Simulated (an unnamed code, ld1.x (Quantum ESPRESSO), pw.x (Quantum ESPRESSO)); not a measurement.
# pw.x on sc W: one setting changed

Potential: norm-conserving Troullier–Martins (Kleinman–Bylander form), ld1.x (Quantum ESPRESSO) 7.5, LDA (PW92); core [Xe] 4f14, reference 5d4 6s1.5 6p0.5; waves: 6p (bound): rc 2.65 bohr; 5d (bound): rc 1.70 bohr; 6s (bound): rc 1.95 bohr; local part: the s channel; core correction: a·sin(br)/r model core inside 1.00 bohr.

The reference run (k-mesh 13³, cutoffs 70/280 Ry, Fermi–Dirac 0.01 Ry, mixing_beta 0.4, conv_thr 1e-9, no spin) gives 1.17 GPa at 17.539 Å³/atom, where all-electron LAPW gives -2.36 GPa. This run, with its own iteration cap, changes input_dft to sla+noc, a wrong or extreme entry chosen on purpose.

```
&control
  calculation='scf', prefix='x', pseudo_dir='./', outdir='./tmp', tstress=.true., disk_io='none'
/
&system
  ibrav=0, nat=1, ntyp=1, ecutwfc=70, ecutrho=280, nbnd=10,
  occupations='smearing', smearing='fd', degauss=0.01, input_dft='sla+noc'
/
&electrons
  conv_thr=1e-09, mixing_beta=0.4, electron_maxstep=70
/
ATOMIC_SPECIES
W 1.0 W.UPF
CELL_PARAMETERS angstrom
  2.59817426 0.00000000 0.00000000
  0.00000000 2.59817426 0.00000000
  0.00000000 0.00000000 2.59817426
ATOMIC_POSITIONS crystal
W 0.0000 0.0000 0.0000
K_POINTS automatic
13 13 13 0 0 0
```

```bash
pw.x < W.scf.in > W.scf.out
```

Task: How does the run end?

Result: It converges in 7 iterations; the free energy moves by +42.74 eV/atom and the pressure by +11.66 GPa. The functional is no longer that of the file, so the result is not meaningful.

```
Exchange-correlation= SLA+NOC
     Message from routine setup:
     using ibrav=0 with symmetry is DISCOURAGED, use correct ibrav instead
     lattice parameter (alat)  =       4.9098  a.u.
     unit-cell volume          =     118.3590 (a.u.)^3
     number of electrons       =         6.00
     number of Kohn-Sham states=           10
     kinetic-energy cutoff     =      70.0000  Ry
     charge density cutoff     =     280.0000  Ry
     scf convergence threshold =      1.0E-09
     Exchange-correlation= SLA+NOC
     number of k points=    84  Fermi-Dirac smearing, width (Ry)=  0.0100
     iteration #  1     ecut=    70.00 Ry     beta= 0.40
     total energy              =     -42.93622100 Ry
     estimated scf accuracy    <       0.03095717 Ry
     iteration #  2     ecut=    70.00 Ry     beta= 0.40
     total energy              =     -42.93451947 Ry
     estimated scf accuracy    <       0.00635074 Ry
     iteration #  3     ecut=    70.00 Ry     beta= 0.40
     total energy              =     -42.93521651 Ry
     estimated scf accuracy    <       0.00034188 Ry
     iteration #  4     ecut=    70.00 Ry     beta= 0.40
     total energy              =     -42.93525508 Ry
     estimated scf accuracy    <       0.00001028 Ry
     iteration #  5     ecut=    70.00 Ry     beta= 0.40
     total energy              =     -42.93525834 Ry
     estimated scf accuracy    <       0.00000094 Ry
     iteration #  6     ecut=    70.00 Ry     beta= 0.40
     total energy              =     -42.93525842 Ry
     estimated scf accuracy    <       0.00000005 Ry
     iteration #  7     ecut=    70.00 Ry     beta= 0.40
     the Fermi energy is    15.0919 ev
!    total energy              =     -42.93525844 Ry
     estimated scf accuracy    <          8.5E-10 Ry
     smearing contrib. (-TS)   =      -0.00320518 Ry
     The total energy is F=E-TS. E is the sum of the following terms:
     one-electron contribution =      10.63187827 Ry
     hartree contribution      =       0.40789489 Ry
     xc contribution           =     -33.16814330 Ry
     ewald contribution        =     -20.80368312 Ry
     convergence has been achieved in   7 iterations
          total   stress  (Ry/bohr**3)                   (kbar)     P=      128.35
     Message from routine punch:
     Nothing written, as per user request (disk_io='none')
```

The run took about 8.6 s on one core of a shared host (Neoverse-V2, 64 threads, 251 GiB, load 37).
